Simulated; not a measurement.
## Could AlGaAsN exist in this structure?

Plane-wave DFT with scalar-relativistic PAW potentials. The crystal relaxes under PBE to Pmm2 with a = 3.538 Å, b = 3.669 Å, c = 5.099 Å, 16.55 Å³/atom. No spin polarisation. The structure is a made-up candidate, not known to be the stable one.

```
CELL_PARAMETERS angstrom
3.66927 0.00000 0.00000
0.00000 3.53777 0.00000
0.00000 0.00000 5.09932
ATOMIC_POSITIONS crystal
Al 0.50000 0.50000 0.56259
Ga 0.00000 0.00000 0.94301
As 0.00000 0.50000 0.25755
N 0.50000 0.00000 0.73684
```

Question: Test it against the elements, against displacements at the zone centre and against strain.

Answer:
- Energy over the elements: -0.318 eV/atom (PBE, standard states in the same functional, gases uncorrected)
- Optical modes at Γ: all 9 real, 118 to 570 cm⁻¹ (PBEsol, no gap at this level, so no LO-TO term)
- Least eigenvalue of the elastic tensor: 45 GPa (PBEsol, smearing 0.15 eV on a cell relaxed with it; where the run has no gap this value hangs on mesh and smearing)

It passes all three tests. So it is a local minimum against everything tried and bound against the elements. Modes at other wave vectors, other structures and decomposition into other compounds weren't tested here. The modes and the tensor belong to cells relaxed at their own level (16.00 Å³/atom for the tensor), not to the cell shown; modes and shear constants soften as a cell grows, so the larger cell shown may fail a test that the smaller one passes.

Cost: 11 timed runs behind this needed 0.42 s to 47 min of wall time each (median 6.3 s), on 1 to 4 threads of Intel Xeon Platinum 8375C (Ice Lake) or Intel Xeon at 2.5 GHz (Skylake/Cascade Lake), where recorded. For example: PBE cell relaxation, 1.8 min on 2 threads; PBEsol elastic-constant run, 47 min on 2 threads. The times give a sense of scale, and aren't a controlled comparison. Some hosts were shared, so the times are rough. The program was a development build.
